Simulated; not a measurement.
# Sc2C: a single-point run

The task is a single-point run on Sc2C. The structure is shown as the input types it.

Program: an electronic-structure code. Level of theory: DFT, PBE, PAW with the program's default frozen-core files, scalar-relativistic. These are calculated values, not measurements.

1 further run of the same task is left out (it didn't finish).

## (1) The starting structure

Symmetry: P-3m1, No. 164, trigonal system. The conventional cell has a = 3.208 Å, b = 3.208 Å, c = 3.050 Å, α = 90.00°, β = 90.00°, γ = 120.00°. Sc (site symmetry 3m) has 3 C at 2.07 Å and 3 Sc at 2.21 Å as nearest neighbours. C (site symmetry -3m) is surrounded by 6 Sc at 2.07 Å.

As a file:

```cif
data_structure
_symmetry_space_group_name_H-M 'P 1'
_symmetry_Int_Tables_number 1
_cell_length_a 3.2076
_cell_length_b 3.2076
_cell_length_c 3.0498
_cell_angle_alpha 90.000
_cell_angle_beta 90.000
_cell_angle_gamma 120.000
_cell_volume 27.17
loop_
_atom_site_label
_atom_site_type_symbol
_atom_site_fract_x
_atom_site_fract_y
_atom_site_fract_z
_atom_site_occupancy
Sc1 Sc 0.66667 0.33333 0.80324 1
Sc2 Sc 0.33333 0.66667 0.19676 1
C1 C 0.00000 0.00000 0.50000 1
```

## (2) Input and run

File input.yaml:

```yaml
crystal:
  lattice:
    - [3.20761061, 0.0, 0.0]
    - [-1.603805305, 2.7778722738, 0.0]
    - [0.0, 0.0, 3.0498130833]
  atoms:
    - { symbol: Sc, position: [0.6666666667, 0.3333333333, 0.8032371179] }
    - { symbol: Sc, position: [0.3333333333, 0.6666666667, 0.1967628821] }
    - { symbol: C, position: [0.0, 0.0, 0.5] }
kpoints:
  mp_grid: { grid: [12, 12, 7] }
  band_path:
    path:
      - [0.0, 0.0, 0.0]
      - [0.5, 0.0, 0.0]
      - [0.3333333333, 0.3333333333, 0.0]
      - [0.0, 0.0, 0.0]
      - [0.0, 0.0, 0.5]
      - [0.5, 0.0, 0.5]
      - [0.3333333333, 0.3333333333, 0.5]
      - [0.0, 0.0, 0.5]
      - [0.5, 0.0, 0.5]
    npoints: 6
scf:
  occupations: { method: gaussian, width: 1.0 }
  max_iter: 60
hamiltonian:
  xc: pbe
  pseudopotentials: { kind: paw }
output:
  forces: true
  stress: true
  eigenvalues: true
  efg: { contact_densities: true }
  populations: true
```

Started as:

```sh
$ dft run input.yaml --threads 1 --pin off --max-ram 3072MiB --backend cpu --events-out ev --progress --plain --runs-dir out
```

Standard output:

```text
band count auto-derived: 18 (N_el = 26.0; filled up to band 13; 17 by the electrons, moments and atoms)
Engine: dft
Pseudopotentials: kind: paw
Pseudopotential: Sc, paw, valence charge 11, recommended cutoff 420 eV (normal)
Pseudopotential: C, paw, valence charge 4, recommended cutoff 420 eV (normal)
Functional definition: PBE
  parameter kappa = 0.804
  parameter beta = 0.06672455060314922
  exchange = pbe_x(kappa = kappa, mu = beta*pi^2/3)
  correlation = pbe_c(beta = beta)
Crystal: 3 atoms, lattice volume = 27.175 Å³
Basis set: ecut = 420 eV, 527 PW (Γ), exchange–correlation on 48×48×48 points (8 copies of the dense FFT grid, shifted against one another)
Bands: 18, of which v1, the nominal top of the filled ones, is band 13 counted from 1 (12 counted from 0)
Symmetry: 12 space group operations
Space group: P-3m1 (ITA 164), of the structure as read, at distance tolerance 3.0e-5 Å
k-points: 112 of 1008
Non-local potential: Sc, projectors of the file, l = 0: 3, l = 1: 2, l = 2: 3, l = 3: 1
Non-local potential: C, projectors of the file, l = 0: 2, l = 1: 2, l = 2: 1
PAW form: soft (Blöchl's): semilocal exchange-correlation on the pseudo side does not see the compensation charge
PAW one-centre angular grid: Sc, 590 points (default); XC on 64 Gauss nodes
PAW one-centre angular grid: C, 110 points (default); XC on 64 Gauss nodes
Initial density: superposition of atomic densities (neutral atoms: chi_scale 0, normalization atom), corrected by the library's trained network
Initial wavefunctions: pseudopotential atomic-orbital guess
Functional: x = pbe(κ = 0.804, μ = 0.2195149727645171), c = pbe(β = 0.06672455060314922)
SCF iter   1: F=—  HF=-4517.915202 eV  |F-HF|=—  |Δ(HF+E_count)|=         —  Δρ=1.17e-2  dr2=3.13e-2  ethr=1.77e-3  ⟨swp⟩=3.7  Hψ=8629  notcnv=0
preconditioner: auto → none  [metal: Δε(μ)=0.028 eV  Ē_g=20.021 eV  σ=1.000 eV  W_gap=0.02  n_scr=8 (ndim 8)  ℏωp=33.4 eV  f_vac=0.000  D(μ)=1.05/eV (n_scr^D=8)  sad-step TF]
SCF iter   2: F=—  HF=-4517.912450 eV  |F-HF|=—  |Δ(HF+E_count)|=   2.75e-3  Δρ=7.28e-3  dr2=1.25e-2  ethr=1.21e-4  ⟨swp⟩=1.0  Hψ=2912  notcnv=0
SCF iter   3: F=—  HF=-4517.910924 eV  |F-HF|=—  |Δ(HF+E_count)|=   1.53e-3  Δρ=5.94e-4  dr2=8.48e-5  ethr=4.80e-5  ⟨swp⟩=2.0  Hψ=2402  notcnv=0
SCF iter   4: F=—  HF=-4517.910908 eV  |F-HF|=—  |Δ(HF+E_count)|=   1.57e-5  Δρ=2.03e-4  dr2=8.63e-6  ethr=3.26e-7  ⟨swp⟩=2.0  Hψ=3266  notcnv=0
SCF iter   5: F=—  HF=-4517.910907 eV  |F-HF|=—  |Δ(HF+E_count)|=   1.62e-6  Δρ=5.53e-5  dr2=4.96e-7  ethr=3.32e-8  ⟨swp⟩=2.1  Hψ=3105  notcnv=0
SCF iter   6: F=-4517.910907 eV  HF=-4517.910907 eV  |F-HF|=7.47e-9  |Δ(HF+E_count)|=   5.48e-8  Δρ=1.01e-5  dr2=1.63e-8  ethr=3.85e-10  ⟨swp⟩=5.1  Hψ=8682  notcnv=0
SCF 1 converged in 6 iterations: F = -4517.910907 eV  dr2 = 1.63e-8
NSCF: frozen V_eff on 49 k-points
SCF converged after 6 iterations
Free energy (F): -4517.910907 eV
Harris-Foulkes:  -4517.910907 eV  (|F-HF|=7.47e-9)
Internal energy: -4517.382806 eV  (E = F + TS)
E sigma→0 (E₀):  -4517.646856 eV
Entropy (-TS):   -0.528100 eV (-176.033 meV/atom)
Fermi energy:    21.041973 eV
--- Per-component energies (eV) ---
  E_band       = -21.284870
  E_kinetic    = 654.566731
  E_local      = -1069.912828  (includes V_loc(G=0)·N_el)
  E_nonlocal   = 206.611684
  E_hartree    = 386.866473
  E_xc         = -270.017230
  E_vxc        = -336.101666  (∫ρ·V_xc dr)
  E_paw        = -2017.752974  (= ΣΔE_a)
  E_vpaw       = -250.182936  (= ΣTr[D̂ρ^β])
  E_aug_tail   = 0.000031  (compensation charges beyond the density's cutoff)
  E_ewald      = -2407.744692
  E_smearing   = -0.528100  (= −TS)
  E_closure    = -0.000000  (closes the sum)
  Σ components = -4517.910907   (vs F -4517.910907, Δ=0.00e0)
--- Forces (eV/Å), atoms counted from 1 ---
  atom   1  Sc     0.00000000    -0.00000000    -0.07894599
  atom   2  Sc    -0.00000000     0.00000000     0.07894599
  atom   3  C     -0.00000000     0.00000000     0.00000000
  max |Σ_I F_I| component: 1.85e-17 eV/Å
--- Stress (GPa, compression-positive) ---
      115.252961      -0.000000       0.000000
        0.000000     115.252961      -0.000000
        0.000000      -0.000000     115.966503
  P = ⅓ Tr σ = 115.4908 GPa (1154.908 kbar)
--- PAW observables at the nuclei: V_zz in 10²¹ V/m², potentials from the cell's mean, atoms counted from 1 ---
  atom   1  Sc V_zz =    +1.866689   η = 0.0000   by run symmetry: allowed
            electrostatic potential = -2382.108800 V   contact ρ = 48558.199110 e/Å³
  atom   2  Sc V_zz =    +1.866689   η = 0.0000   by run symmetry: allowed
            electrostatic potential = -2382.108800 V   contact ρ = 48558.199110 e/Å³
  atom   3  C  V_zz =    +1.070200   η = 0.0000   by run symmetry: allowed
            electrostatic potential = -428.845739 V   contact ρ = 869.840997 e/Å³
--- Band table (eV; the first three rows and the last of 112) ---
  k-point 0: bands = ["-28.4285", "-26.3485", "-7.2016", "-7.2013", "-7.2013", "-5.1575", "-5.1575", "-4.9473", "9.1902", "15.7846", "17.3932", "17.3932", "21.7050", "21.7050", "23.5174", "24.0332", "24.0332", "24.5527"]
  k-point 1: bands = ["-28.3656", "-26.4069", "-7.1813", "-7.1460", "-7.1460", "-5.1979", "-5.1979", "-5.1614", "9.5067", "15.8889", "17.0681", "17.0681", "21.7293", "21.7293", "22.8825", "22.8825", "23.2446", "24.7160"]
  k-point 2: bands = ["-28.2070", "-26.5557", "-7.0726", "-7.0102", "-7.0102", "-5.6899", "-5.3005", "-5.3005", "10.2998", "15.8011", "16.5792", "16.5792", "20.2127", "20.2127", "22.8451", "24.3709", "24.3709", "26.1850"]
  k-point 111: bands = ["-27.3033", "-27.3033", "-8.1072", "-8.1072", "-7.6720", "-5.5145", "-4.6248", "-4.6248", "11.2240", "16.1989", "17.2897", "17.2897", "22.9014", "22.9014", "22.9892", "24.4004", "25.3817", "25.3817"]
--- Löwdin populations: 3 sites ---
  site symbol       q [e]
     0     Sc     10.7070
     1     Sc     10.7070
     2      C      4.5262
  spilling = 0.002302 (of n_electrons = 26.000000)
```

Wall time 2.8 s (1 thread of Intel Xeon 6975P-C (Granite Rapids), shared host); peak memory 0.4 GiB.

## (3) Checking the result

The program finished normally. It gives a pressure of 115 GPa, which is large; a structure far from rest gives such values too, whatever the setting.

The suspect setting: scf.occupations.method is gaussian; scf.occupations.width is 1.0. A smearing of this width stands for electrons at many thousands of kelvin; it empties bonding states and fills antibonding ones.

To check: set scf.occupations.method to fermi_dirac and scf.occupations.width to 0.05.

## (4) A check with that setting changed

Other changes include scf.max_iter.

Changes to input.yaml since step 2:

```diff
@@ -24,4 +24,3 @@
 scf:
-  occupations: { method: gaussian, width: 1.0 }
-  max_iter: 60
+  occupations: { method: fermi_dirac, width: 0.05 }
 hamiltonian:
```

Started as:

```sh
$ dft run input.yaml --threads 1 --pin off --max-ram 3072MiB --backend cpu --events-out ev --progress --plain --runs-dir out
```

The main lines of its log:

```text
[...]
Basis set: ecut = 420 eV, 527 PW (Γ), exchange–correlation on 48×48×48 points (8 copies of the dense FFT grid, shifted against one another)
[...]
k-points: 112 of 1008
[...]
SCF iter   1: F=—  HF=-4517.671302 eV  |F-HF|=—  |Δ(HF+E_count)|=         —  Δρ=1.09e-2  dr2=3.07e-2  ethr=1.77e-3  ⟨swp⟩=4.5  Hψ=8390  notcnv=0
preconditioner: auto → none  [metal: Δε(μ)=0.099 eV  Ē_g=19.592 eV  σ=0.050 eV  W_gap=0.46  n_scr=8 (ndim 8)  ℏωp=33.4 eV  f_vac=0.000  D(μ)=0.67/eV (n_scr^D=2)  sad-step TF]
SCF iter   2: F=—  HF=-4517.668316 eV  |F-HF|=—  |Δ(HF+E_count)|=   2.99e-3  Δρ=6.54e-3  dr2=1.13e-2  ethr=1.18e-4  ⟨swp⟩=1.1  Hψ=2809  notcnv=0
[...]
SCF iter   5: F=-4517.666929 eV  HF=-4517.666929 eV  |F-HF|=5.13e-8  |Δ(HF+E_count)|=   9.99e-7  Δρ=2.41e-5  dr2=9.59e-8  ethr=1.49e-8  ⟨swp⟩=2.0  Hψ=3134  notcnv=0
SCF iter   6: F=-4517.666929 eV  HF=-4517.666929 eV  |F-HF|=5.51e-10  |Δ(HF+E_count)|=   2.94e-9  Δρ=5.35e-6  dr2=3.03e-9  ethr=3.69e-10  ⟨swp⟩=2.1  Hψ=6934  notcnv=0
[...]
SCF converged after 6 iterations
Free energy (F): -4517.666929 eV
[...]
E sigma→0 (E₀):  -4517.664147 eV
[...]
Fermi energy:    21.105744 eV
[...]
  P = ⅓ Tr σ = 113.7498 GPa (1137.498 kbar)
[...]
```

Wall time 2.8 s (1 thread of Intel Xeon 6975P-C (Granite Rapids), shared host); peak memory 0.41 GiB.

| run | ending | energy change | pressure (GPa) | gap (eV) | force (eV/Å) | cycles | time |
| --- | --- | --- | --- | --- | --- | --- | --- |
| first try | converged | +5.8 meV/atom (σ→0) | 115.5 | 0.00 | 0.08 | 6 | 2.8 s |
| second try | converged | 0 | 113.7 | 0.00 | 0.00 | 6 | 2.8 s |

## (5) Outcome

```
                           quantity                      value
                          first try    converged, 6 SCF cycles
                 fault in the input      smearing far too wide
                         second try    converged, 6 SCF cycles
energy (zero set by the potentials)              -4517.6669 eV
                           pressure                 113.75 GPa
                    gap on the mesh  none (metal on this mesh)
                      largest force                 0.002 eV/Å
```

In words: Both runs converge, but the first lies +5.8 meV/atom from the second (σ→0 energies, a poor extrapolation at such a width); on mending, the pressure goes from 115.5 to 113.7 GPa, the largest force goes from 0.08 to 0.00 eV/Å. The second, on usual settings, is the one to trust of the two, though its own convergence isn't tested here. The largest force in the second run is 0.002 eV/Å, so the atoms are close to their relaxed places. The structure is not at rest: the sound run finds 114 GPa, so these are no properties of the relaxed crystal. 
